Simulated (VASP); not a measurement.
Here is a VASP 6.6.1 calculation.

The input INCAR:

```
SYSTEM = AlP
PREC = Accurate
ENCUT = 520
EDIFF = 1E-6
ISMEAR = 0
SIGMA = 0.1
LREAL = .False.
LASPH = .True.
NELM = 100
ALGO = Normal
ISIF = 2
LWAVE = .False.
LCHARG = .False.
GGA = PE
NBANDS = 11
```

The input KPOINTS:

```
Automatic mesh
0
Gamma
  18 18 18
  0 0 0
```

The input POSCAR:

```
AlP
1.0
    3.1191059566      0.0000000000      0.0000000000
    0.0000000000      3.1191059566      0.0000000000
    0.0000000000      0.0000000000      3.1191059566
Al P
1 1
Direct
    0.0000000000      0.0000000000      0.0000000000
    0.5000000000      0.5000000000      0.5000000000
```

Potentials or basis: VASP PAW PBE potentials, release 64 (Al, P).

Run with:

```sh
$ cat potpaw_PBE.64/Al/POTCAR potpaw_PBE.64/P/POTCAR > POTCAR
$ mpirun -np 1 vasp_std > vasp.out
```

(1) Estimate the pressure.

(2) Predict the band gap on the k mesh.

## Answers

(1) -0.1 GPa.

(2) none (metal or under the smearing width).

The PBE single point behind this (2 atoms in its input) took 31 s of wall time on one MPI rank of AMD EPYC 7R13 (Zen 3). The host was shared, so the time is rough.
